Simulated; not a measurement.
input.yaml

```yaml
crystal:
  lattice:
    - [4.3646624039, 0.0, 0.0]
    - [-2.182331202, 3.7799085207, 0.0]
    - [0.0, 0.0, 2.6755380536]
  atoms:
    - { symbol: Pd, position: [0.0, 0.0, 0.0] }
    - { symbol: Pd, position: [0.3333333333, 0.6666666667, 0.5] }
    - { symbol: Pd, position: [0.6666666667, 0.3333333333, 0.5] }
hamiltonian:
  xc: lda
  pseudopotentials:
    kind: paw
    paw:
      Pd: "pseudopotentials/Pd.paw"
basis:
  ecutwfc: 420
  fft_grid_basis: typed
kpoints:
  mp_grid: { grid: [8, 8, 12], shift: [0, 0, 0] }
magnetization:
  spin_polarized: false
scf:
  occupations: { method: fermi_dirac, width: 0.1 }
relax:
  max_steps: 60
  f_tol: 0.01
  cell: {}
output:
  write_density: true
  write_potential: true
  elf: true
  volumetric_format: npy
```

Terminal output

```
Warning: the record states the generating functional pbe (its physics header spells it `PBE`), which answers neither for hamiltonian.xc's functional nor for the lda family's — results may be inconsistent (PPs are generated against a specific XC)
Engine: dft, aarch64-unknown-linux-gnu
Pseudopotentials: kind: paw
Pseudopotential: Pd, paw, valence charge 18, recommended cutoff 420 eV (normal) 
Functional definition: SPW92
  exchange = slater_x
  correlation = pw_c
Crystal: 3 atoms, lattice volume = 44.141 Å³
Basis set: ecut = 420 eV, 903 PW (Γ)
Bands: 33, of which v1, the nominal top of the filled ones, is band 27 counted from 1 (26 counted from 0)
Symmetry: 24 space group operations
Space group: P6/mmm (ITA 191), of the structure as read, at distance tolerance 3.5e-5 Å
k-points: 70 of 768
Non-local potential: Pd, projectors of the file, l = 0: 2, l = 1: 2, l = 2: 2, l = 3: 1
PAW form: soft (Blöchl's): semilocal exchange-correlation on the pseudo side does not see the compensation charge
PAW frozen core: Pd, regenerated for the run's functional, and the local potential with it (the file was generated under x = pbe(κ = 0.804, μ = 0.2195149727645171), c = pbe(β = 0.06672455060314922))
PAW one-centre angular grid: Pd, 590 points (default); XC on 64 Gauss nodes
Initial density: superposition of atomic densities (neutral atoms: chi_scale 0, normalization atom), corrected by the library's trained network
Initial wavefunctions: pseudopotential atomic-orbital guess
Functional: x = slater, c = lda
SCF iter   1: F=—  HF=-20533.445127 eV  |F-HF|=—  |Δ(HF+E_count)|=         —  Δρ=1.47e-2  dr2=8.74e-2  ethr=1.77e-3  ⟨swp⟩=5.2  Hψ=8923  notcnv=0  defer=20
SCF iter   2: F=—  HF=-20533.431883 eV  |F-HF|=—  |Δ(HF+E_count)|=   1.32e-2  Δρ=7.92e-3  dr2=3.34e-2  ethr=1.62e-4  ⟨swp⟩=1.0  Hψ=2870  notcnv=0  defer=23
SCF iter   3: F=—  HF=-20533.425920 eV  |F-HF|=—  |Δ(HF+E_count)|=   5.96e-3  Δρ=1.14e-3  dr2=5.86e-4  ethr=6.19e-5  ⟨swp⟩=1.8  Hψ=2781  notcnv=0  defer=24
SCF iter   4: F=—  HF=-20533.425783 eV  |F-HF|=—  |Δ(HF+E_count)|=   1.37e-4  Δρ=4.23e-4  dr2=9.10e-5  ethr=1.08e-6  ⟨swp⟩=2.0  Hψ=3297  notcnv=0  defer=24
SCF iter   5: F=—  HF=-20533.425772 eV  |F-HF|=—  |Δ(HF+E_count)|=   1.10e-5  Δρ=8.80e-5  dr2=1.41e-6  ethr=1.68e-7  ⟨swp⟩=1.1  Hψ=2276  notcnv=0  defer=24
SCF iter   6: F=—  HF=-20533.425772 eV  |F-HF|=—  |Δ(HF+E_count)|=   2.79e-7  Δρ=1.88e-5  dr2=1.01e-7  ethr=1.85e-10  ⟨swp⟩=7.7  Hψ=13535  notcnv=0
SCF iter   7: F=-20533.425772 eV  HF=-20533.425772 eV  |F-HF|=4.40e-10  |Δ(HF+E_count)|=   2.48e-8  Δρ=2.06e-6  dr2=8.27e-10  ethr=1.85e-10  ⟨swp⟩=6.9  Hψ=11995  notcnv=0
SCF 1 converged in 7 iterations: F = -20533.425772 eV  dr2 = 8.27e-10
relax step   1: F+E_penalty+E_count = -20533.42577173 eV  Δ(F+E_penalty+E_count) = +0.000e0 eV  max|allowed force component| = 1.388e-16 eV/Å  Δτ_max = 0.0000 Å  P = -3.117 GPa  Ω = 44.141 Å³  (7 SCF iters, dr2 threshold 1.00e-7 eV, accepted)
...
SCF converged after 8 iterations
Free energy (F): -20533.457590 eV
Harris-Foulkes:  -20533.457590 eV  (|F-HF|=3.64e-12)
Internal energy: -20533.290961 eV  (E = F + TS)
E sigma→0 (E₀):  -20533.374275 eV
Entropy (-TS):   -0.166629 eV (-55.543 meV/atom)
Fermi energy:    20.003393 eV
--- Per-component energies (eV) ---
  E_band       = -402.179961
  E_kinetic    = 1543.075014
  E_local      = -5202.599226  (includes V_loc(G=0)·N_el)
  E_nonlocal   = 668.955158
  E_hartree    = 2109.795164
  E_xc         = -503.983230
  E_vxc        = -635.229015  (∫ρ·V_xc dr)
  E_paw        = -10868.585970  (= ΣΔE_a)
  E_vpaw       = -995.972758  (= ΣTr[D̂ρ^β])
  E_aug_tail   = 0.000540  (compensation charges beyond the density's cutoff)
  E_ewald      = -8281.990610
  E_core_change = 2.042201  (= ΣΔE_core)
  E_smearing   = -0.166629  (= −TS)
  E_closure    = 0.000000  (closes the sum)
  Σ components = -20533.457590   (vs F -20533.457590, Δ=0.00e0)
--- Forces (eV/Å), atoms counted from 1 ---
  atom   1  Pd     0.00000000     0.00000000     0.00000000
  atom   2  Pd    -0.00000000     0.00000000    -0.00000000
  atom   3  Pd     0.00000000    -0.00000000     0.00000000
  max |Σ_I F_I| component: 3.70e-17 eV/Å
--- Stress (GPa, compression-positive) ---
        0.001292      -0.000000      -0.000000
       -0.000000       0.001292       0.000000
       -0.000000       0.000000      -0.027031
  P = ⅓ Tr σ = -0.0081 GPa (-0.081 kbar)
--- Band table (eV; the first three rows and the last of 70) ---
  k-point 0: bands = ["-64.1360", "-64.0513", "-63.8388", "-30.0666", "-30.0666", "-29.7803", "-29.7803", "-29.7168", "-29.6392", "-29.5255", "-29.5255", "-29.4980", "12.5731", "14.5376", "16.1297", "16.5605", "16.5605", "16.5704", "16.6023", "16.6023", "17.5019", "17.5019", "18.3187", "18.3187", "18.4513", "18.4513", "20.1608", "20.1608", "27.6224", "27.6224", "27.6416", "27.6416", "28.2410"]
  k-point 1: bands = ["-64.1333", "-64.0488", "-63.8364", "-30.0638", "-30.0638", "-29.7748", "-29.7748", "-29.7427", "-29.6644", "-29.5262", "-29.5262", "-29.5248", "12.7594", "14.7146", "16.3725", "16.4395", "16.4395", "16.4961", "16.4961", "16.7493", "17.3845", "17.3845", "18.4162", "18.4162", "18.4854", "18.4854", "20.0754", "20.0754", "27.8179", "27.8179", "27.8524", "27.8524", "28.2790"]
  k-point 2: bands = ["-64.1260", "-64.0421", "-63.8299", "-30.0561", "-30.0561", "-29.8133", "-29.7593", "-29.7593", "-29.7328", "-29.5977", "-29.5286", "-29.5286", "13.2793", "15.2062", "16.0665", "16.0665", "16.2157", "16.2157", "17.0699", "17.2877", "17.2877", "17.2913", "18.2907", "18.2907", "18.7773", "18.7773", "19.9016", "19.9016", "28.2879", "28.2879", "28.4099", "28.4727", "28.4727"]
  k-point 69: bands = ["-64.0610", "-64.0497", "-63.8030", "-30.1043", "-30.0718", "-30.0538", "-29.8989", "-29.8338", "-29.8243", "-29.6454", "-29.5439", "-29.5380", "14.4450", "15.4140", "15.5816", "15.8519", "16.0580", "16.1947", "16.7290", "17.3320", "17.6967", "17.8521", "18.5087", "19.9771", "20.0644", "20.2984", "20.4315", "22.8203", "24.2310", "25.7000", "27.4252", "27.8829", "28.4065"]
--- Relaxed structure (4 steps of the walk, 4 accepted, 1 SCFs on fresh bases) ---
  F+E_penalty+E_count = -20533.45758973 eV   max|allowed force component| = 7.093e-17 eV/Å   (the final SCF, on the basis selected at the relaxed cell)
  cell:  # Å, volume = 43.4119 Å³
    - [4.384171908259437, 2.899670728252843e-11, 1.9028304994958482e-33]
    - [-2.1920859541548303, 3.796804247096273, -6.767653244825865e-34]
    - [9.720292468307074e-34, 2.916087740492123e-34, 2.6079710406809045]
  atoms:
    - { symbol: Pd, position: [1.376586285195048e-34, 5.661306744108774e-36, 2.499406331502819e-36] }
    - { symbol: Pd, position: [0.33333333333333337, 0.6666666666666669, 0.5] }
    - { symbol: Pd, position: [0.6666666666666666, 0.33333333333333337, 0.5] }
```

The run behind this (3 atoms in its input) took 13 s (wall time) on 2 threads of Arm Neoverse V1. The host was shared, and the program was a development build.
